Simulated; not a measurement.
**Mg2Cd3O5 (I4/mmm) at 2 levels of theory**

One geometry, relaxed with PBE; plane waves with PAW potentials, scalar-relativistic. No spin polarisation. Gaps are the least over mesh and band path; pressure is positive in compression.

```yaml
crystal:
  lattice:
    - [-1.63013, 1.63013, 11.49366]
    - [1.63013, -1.63013, 11.49366]
    - [1.63013, 1.63013, -11.49366]
  atoms:
    - { symbol: Mg, position: [0.20443, 0.20443, 0.00000] }
    - { symbol: Mg, position: [0.79557, 0.79557, 0.00000] }
    - { symbol: Cd, position: [0.60647, 0.60647, 0.00000] }
    - { symbol: Cd, position: [0.39353, 0.39353, 0.00000] }
    - { symbol: Cd, position: [0.00000, 0.00000, 0.00000] }
    - { symbol: O, position: [0.70682, 0.70682, 0.00000] }
    - { symbol: O, position: [0.29318, 0.29318, 0.00000] }
    - { symbol: O, position: [0.88958, 0.88958, 0.00000] }
    - { symbol: O, position: [0.50000, 0.50000, 0.00000] }
    - { symbol: O, position: [0.11042, 0.11042, 0.00000] }
```

```csv
level,cutoff (eV),k mesh,gap (eV),pressure (GPa)
PBE,420,16×16×16,0.25,0.0
```

Problem. What comes out on the same cell with LDA?

Solution.
```
level  cutoff (eV)    k mesh  gap (eV)  pressure (GPa)
  LDA          420  16×16×16      0.17           -10.6
```

The structure comes from a generated guess; another structure or a mixture of phases may lie lower.

Wall times with 10 atoms in the input, where recorded: PBE cell relaxation, 2.5 min; LDA single point, 2.6 min; PBE single point, 2.7 min. They ran on 4 threads of Intel Xeon at 2.7 GHz. The times give a sense of scale, and aren't a controlled comparison. The hosts were shared with other jobs. The program was a development build.
